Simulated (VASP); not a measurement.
Write the native input for VASP 6.6.1 that does the following.

```yaml
Task: single point
Functional: PBE
Potentials_or_basis: VASP PAW PBE potentials, release 64 (Ag, I)
Cutoff: 520 eV
k_mesh: 4 × 4 × 4
Occupations: fermi-dirac, width 0.02 eV
Spin: no spin polarisation
Dipole_correction: no
Further_INCAR_settings: ALGO = Normal; EDIFF = 1e-06; NBANDS = 16
```

The structure of AgI lies in POSCAR:

```
AgI
1.0
    3.8397629455      0.0000000000      0.0000000000
    0.0000000000      3.8397629455      0.0000000000
    0.0000000000      0.0000000000      3.8397629455
Ag I
1 1
Direct
    0.0000000000      0.0000000000      0.0000000000
    0.5000000000      0.5000000000      0.5000000000
```

The cell was built by a generator and needn't be a form met in nature.

The input as run:

INCAR

```
PREC = Accurate ; ENCUT = 520
EDIFF = 1E-6 ; ISMEAR = -1
SIGMA = 0.02 ; LREAL = False
LASPH = True ; NELM = 100
ALGO = Normal ; ISIF = 2
LWAVE = False ; LCHARG = False
GGA = PE ; NBANDS = 16
```

KPOINTS

```
Automatic mesh
0
Gamma
  4 4 4
```

Potentials or basis: VASP PAW PBE potentials, release 64 (Ag, I).

Run with:

```bash
$ cat potpaw_PBE.64/Ag/POTCAR potpaw_PBE.64/I/POTCAR > POTCAR
$ mpirun -np 1 vasp_std > vasp.out
```

It gave:

The pressure is 0.8 GPa. The band gap on the k mesh is none (metal or under the smearing width).

Caveat: the k mesh is coarse (spacing up to 0.41 Å⁻¹), so the values aren't converged.

Run time: 5.4 s on 1 thread of Intel(R) Xeon(R) 6975P-C (Granite Rapids), on a shared host, peak memory 0.16 GiB.
